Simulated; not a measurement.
## Kick test of a cell of Si3NiPt2

The cell was found from a structure generator's guess, not taken from experiment.

Computed with DFT PBE, scalar-relativistic, plane waves, PAW. Plane waves to 420 eV, a k mesh through Γ of 12×4×8 on the computed 12-atom cell and Gaussian smearing (0.10 eV); no spin polarisation.

The cell below (12 atoms, space group Pmmn (No. 59)) is relaxed within its symmetry.

```cif
data_structure
_symmetry_space_group_name_H-M 'P 1'
_symmetry_Int_Tables_number 1
_cell_length_a 3.3832
_cell_length_b 9.9717
_cell_length_c 4.9268
_cell_angle_alpha 90.000
_cell_angle_beta 90.000
_cell_angle_gamma 90.000
_cell_volume 166.21
loop_
_atom_site_label
_atom_site_type_symbol
_atom_site_fract_x
_atom_site_fract_y
_atom_site_fract_z
_atom_site_occupancy
Si1 Si 0.50000 0.15695 0.16927 1
Si2 Si 0.50000 0.50000 0.14772 1
Si3 Si 0.50000 0.84305 0.16927 1
Si4 Si 0.00000 0.00000 0.85228 1
Si5 Si 0.00000 0.34305 0.83073 1
Si6 Si 0.00000 0.65695 0.83073 1
Ni1 Ni 0.50000 0.50000 0.66856 1
Ni2 Ni 0.00000 0.00000 0.33144 1
Pt1 Pt 0.50000 0.16590 0.67446 1
Pt2 Pt 0.50000 0.83410 0.67446 1
Pt3 Pt 0.00000 0.33410 0.32554 1
Pt4 Pt 0.00000 0.66590 0.32554 1
```

For the test it was strained at random (σ = 1.5 % a component), the atoms were moved at random (σ = 0.05 Å), and all was relaxed again on a coarse 6×4×2 mesh (in the run’s order of axes) with 0.20 eV smearing, with no symmetry imposed.

These runs have no spin–orbit coupling, which can matter for Pt. Trial moments died out on the coarse mesh, so the last step has no spin; another magnetic start might hold.

Question: Is the structure stable against such a distortion?

Answer: It returns, within 2 meV/atom of the unmoved cell on that mesh and with the same symmetry when read at 0.1 Å. No instability shows in this cell; modes of other wave vectors, which need another repeat, aren't tested.

Wall times with 12 atoms in the input, where recorded: PBE single point (2 runs), 9.8 to 59 s each; PBE cell relaxation (2 runs), 1.7 to 4.8 min each. They ran on 4 threads of Intel Xeon at 2.5 GHz (Skylake/Cascade Lake). Launch command: `dft run input.yaml --threads 4 --pin off --max-ram 8192MiB --backend cpu --events-out ev --progress --plain --runs-dir out`. This isn't a like-for-like benchmark. The hosts were shared with other jobs. The program was a development build.
